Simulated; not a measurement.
## Energy ranking of Ga4SnS3 structures

These are results of an electronic-structure code, DFT PBE, scalar-relativistic, plane waves, PAW, not measurements. All cells share a 420 eV cutoff and Γ-centred k meshes spaced at most about 0.3 Å⁻¹ (about 0.25 or finer for metals, 2π included). No spin polarisation.

Energies over the elements count from the elements' standard structures at the same level, with no fitted energy shifts. The references include grey tin.

These are static total energies at zero pressure. The comparison covers the computed candidates alone. The k mesh leaves some 4 meV/atom of noise in the energy of each metallic cell. Weakly bound directions are ill-defined at this level, which has no dispersion term (P-3m1 at 25.7 Å³/atom), and this can change margins and order among such cells. The reference form of S is held partly by dispersion forces, which this level lacks.

Invented guesses were relaxed alike, and ends that match in structure were merged. ΔE counts from the first row. Coordination counts S atoms around Ga and Sn (those within 1.25 times the shortest such distance or 1.15 times the sum of covalent radii; a plus sign parts nearer from farther groups; the shortest distance is added where it is long for a bond; a slash parts the counts of unlike sites). The ends were matched against large subsets of the Crystallography Open Database and the Materials Project, so a missing match doesn't prove that a structure is unreported.

| # | reached from | type and space group | atoms | Å³/atom | coordination | ΔE (meV/atom) | gap on mesh (eV) | in databases |
| --- | --- | --- | --- | --- | --- | --- | --- | --- |
| 1 | a cell proposed by chemical analogy | P-3m1 (No. 164) | 16 | 25.7 | Ga 3/3 from 4.2 Å, Sn 3+3 from 6.4 Å | 0 | 0.00 | no match |
| 2 | GeTe4Pb3 type (P4/mmm) | P4/mmm (No. 123) | 8 | 20.3 | Ga 2 from 2.9 Å/1+4/2+4, Sn 8 from 4.0 Å | 154 | 0.00 | no match |
| 3 | a cell proposed by chemical analogy | P-3m1 (No. 164) | 8 | 22.2 | Ga 3 from 2.7 Å, Sn 6 from 2.9 Å | 161 | 0.00 | no match |

The lowest: Space group P-3m1 (No. 164), trigonal, a = 3.582 Å, c = 36.958 Å. Around Ga on its first site lie 3 S at 2.34 Å and 1 Ga at 2.47 Å; Ga on its second site has 3 S at 2.35 Å and 1 Ga at 2.47 Å; Ga on its third site is surrounded by 3 S at 2.34 Å and 1 Ga at 2.47 Å; around Sn lie 3 Ga at 3.14 Å, 3 Sn at 3.30 Å and 6 Sn at 3.58 Å; S on its first site has 3 Ga at 2.34 Å; 3 more sites not described. Its energy over the elements is −0.41 eV/atom. It lies below the elements, which doesn't yet make it stable against other compounds or structures. An observed structure of this formula, if there is one, may be missing.

```
CELL_PARAMETERS angstrom
3.58177 0.00000 0.00000
-1.79089 3.10191 0.00000
0.00000 0.00000 36.95832
ATOMIC_POSITIONS crystal
Ga 0.00000 0.00000 0.96664
Ga 0.00000 0.00000 0.03336
Ga 0.66667 0.33333 0.27255
Ga 0.66667 0.33333 0.20573
Ga 0.66667 0.33333 0.40128
Ga 0.33333 0.66667 0.72745
Ga 0.33333 0.66667 0.79427
Ga 0.33333 0.66667 0.59872
Sn 0.33333 0.66667 0.46514
Sn 0.66667 0.33333 0.53486
S 0.66667 0.33333 0.93672
S 0.33333 0.66667 0.06328
S 0.00000 0.00000 0.30260
S 0.00000 0.00000 0.17582
S 0.00000 0.00000 0.69740
S 0.00000 0.00000 0.82418
```

The second: Space group P4/mmm (No. 123), tetragonal, a = 3.921 Å, c = 10.585 Å. Ga on a site of symmetry 4mm has 1 S at 2.50 Å, 4 S at 2.77 Å and 1 Sn at 2.80 Å; around Ga on a site of symmetry 4/mmm lie 4 Sn at 2.77 Å and 2 S at 2.89 Å; around Sn lie 6 Ga at 2.77–2.80 Å; S on a site of symmetry 4mm has 1 Ga at 2.40 Å and 5 Ga at 2.77–2.89 Å; 2 more sites not described. Counting S atoms around Ga and Sn, the first has Ga 3/3 from 4.2 Å, Sn 3+3 from 6.4 Å and the second has Ga 2 from 2.9 Å/1+4/2+4, Sn 8 from 4.0 Å. Cells relaxed within their symmetry can be saddle points.

```cif
data_structure
_symmetry_space_group_name_H-M 'P 1'
_symmetry_Int_Tables_number 1
_cell_length_a 3.9211
_cell_length_b 3.9211
_cell_length_c 10.5849
_cell_angle_alpha 90.000
_cell_angle_beta 90.000
_cell_angle_gamma 90.000
_cell_volume 162.75
loop_
_atom_site_label
_atom_site_type_symbol
_atom_site_fract_x
_atom_site_fract_y
_atom_site_fract_z
_atom_site_occupancy
Ga1 Ga 0.00000 0.00000 0.26429 1
Ga2 Ga 0.50000 0.50000 0.00000 1
Ga3 Ga 0.00000 0.00000 0.73571 1
Ga4 Ga 0.50000 0.50000 0.50000 1
Sn1 Sn 0.00000 0.00000 0.00000 1
S1 S 0.50000 0.50000 0.72706 1
S2 S 0.00000 0.00000 0.50000 1
S3 S 0.50000 0.50000 0.27294 1
```

Some structure types and database cells were kept out of the candidates from the start, so a known form may be missing.
